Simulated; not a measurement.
# Two runs on MnSe

The cell was built from the zincblende type and relaxed in the same program; it needn't be a known or the stable phase. The listed cell was then made from it by scaling, straining or moving an atom.

First run: DFT, PBE, all-electron LAPW, scalar-relativistic.

Command: `dft run input.yaml --threads 1 --pin off --max-ram 3072MiB --backend cpu --events-out ev --progress --plain --runs-dir out` The run took about 58 s on 1 thread of a shared machine.

```yaml
crystal:
  lattice:
    - [0.0, 2.9951224321, 2.9951224321]
    - [2.9951224321, 0.0, 2.9951224321]
    - [2.9951224321, 2.9951224321, 0.0]
  atoms:
    - { symbol: Mn, position: [0.0, 0.0, 0.0], spin: 4.0 }
    - { symbol: Se, position: [0.25, 0.25, 0.25] }
magnetization:
  spin_polarized: true
kpoints:
  mp_grid: { grid: [11, 11, 11] }
scf:
  occupations: { method: fermi_dirac, width: 0.05 }
hamiltonian:
  xc: pbe
  pseudopotentials: { kind: all_electron, lapw: { basis_error: 0.001 } }
output:
  forces: true
  stress: true
  eigenvalues: true
```

Result: converged; pressure -1.31 GPa; moment 4.99 μB; 9 SCF iterations.

The input is then changed:

```diff
@@ -14,6 +14,7 @@
   occupations: { method: fermi_dirac, width: 0.05 }
 hamiltonian:
-  xc: pbe
+  xc: r2scan
   pseudopotentials: { kind: all_electron, lapw: { basis_error: 0.001 } }
+  hubbard: { sites: [{ species: Mn, l: d, u_eff: 2.0 }], double_counting: fll }
 output:
   forces: true
```

Question: What does the second run give?

Answer: It converged; pressure -0.65 GPa; moment 5.00 μB; 11 SCF iterations.
